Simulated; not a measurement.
All numbers below come from an electronic-structure code, DFT PBE, scalar-relativistic, plane waves, PAW. All cells share a 420 eV cutoff and Γ-centred k meshes spaced at most about 0.3 Å⁻¹ (2π included). No spin polarisation.

Temperature and zero-point effects are left out.

Two relaxed structures of SnGe3O4:

A.

```yaml
crystal:
  lattice:
    - [-2.60396, 2.60396, 4.75567]
    - [2.60396, -2.60396, 4.75567]
    - [2.60396, 2.60396, -4.75567]
  atoms:
    - { symbol: Sn, position: [0.37838, 0.37838, 0.00000] }
    - { symbol: Ge, position: [0.64029, 0.14029, 0.50000] }
    - { symbol: Ge, position: [0.14029, 0.64029, 0.50000] }
    - { symbol: Ge, position: [0.85344, 0.85344, 0.00000] }
    - { symbol: O, position: [0.50104, 0.99277, 0.00000] }
    - { symbol: O, position: [0.99277, 0.50104, 0.00000] }
    - { symbol: O, position: [0.50104, 0.50104, 0.50828] }
    - { symbol: O, position: [0.99277, 0.99277, 0.49173] }
```

B.

```yaml
crystal:
  lattice:
    - [3.69035, 0.00000, 0.00000]
    - [0.00000, 3.69035, 0.00000]
    - [0.00000, 0.00000, 9.39282]
  atoms:
    - { symbol: Sn, position: [0.00000, 0.00000, 0.62122] }
    - { symbol: Ge, position: [0.00000, 0.00000, 0.11253] }
    - { symbol: Ge, position: [0.50000, 0.50000, 0.38202] }
    - { symbol: Ge, position: [0.50000, 0.50000, 0.89656] }
    - { symbol: O, position: [0.50000, 0.00000, 0.00350] }
    - { symbol: O, position: [0.50000, 0.00000, 0.49034] }
    - { symbol: O, position: [0.00000, 0.50000, 0.00350] }
    - { symbol: O, position: [0.00000, 0.50000, 0.49034] }
```

Question: Which arrangement of the elements on these sites is preferred, and by what margin?

Answer: A is lower, by 8 meV/atom. The two share one framework of sites and differ in which element sits where. A has space group I4mm (No. 107), 16.1 Å³/atom and a gap of 1.12 eV on its mesh; B has space group P4mm (No. 99), 16.0 Å³/atom and a gap of 1.15 eV. Counting O atoms around Ge and Sn (those within 1.25 times the shortest such distance or 1.15 times the sum of covalent radii, 1.27 where that leaves under three), A and B both have Sn 4, Ge 4. In A, Sn has 4 O at 2.25 Å; around Ge on a site of symmetry 2mm lie 4 O at 2.10 Å; O is surrounded by 3 Ge at 2.08–2.10 Å, 1 Sn at 2.25 Å and 4 O at 2.56–2.65 Å; 1 more site not described. In B, Sn is surrounded by 4 O at 2.22 Å; Ge on its first site is surrounded by 4 O at 2.11 Å; around O on its first site lie 4 Ge at 2.10–2.11 Å and 4 O at 2.61 Å; 3 more sites not described. Both come from invented guesses. Shaken at random and relaxed again, A falls into a cell with space group P1 (No. 1), 101 meV/atom lower and the lowest form computed, so it is a saddle point or a shallow minimum.

Weakly bound directions are ill-defined at this level, which has no dispersion term (I4mm, P4mm), and this can change margins and order among such cells. Kohn–Sham gaps at this level usually fall short of measured ones. Cells without such a test can be saddle points.
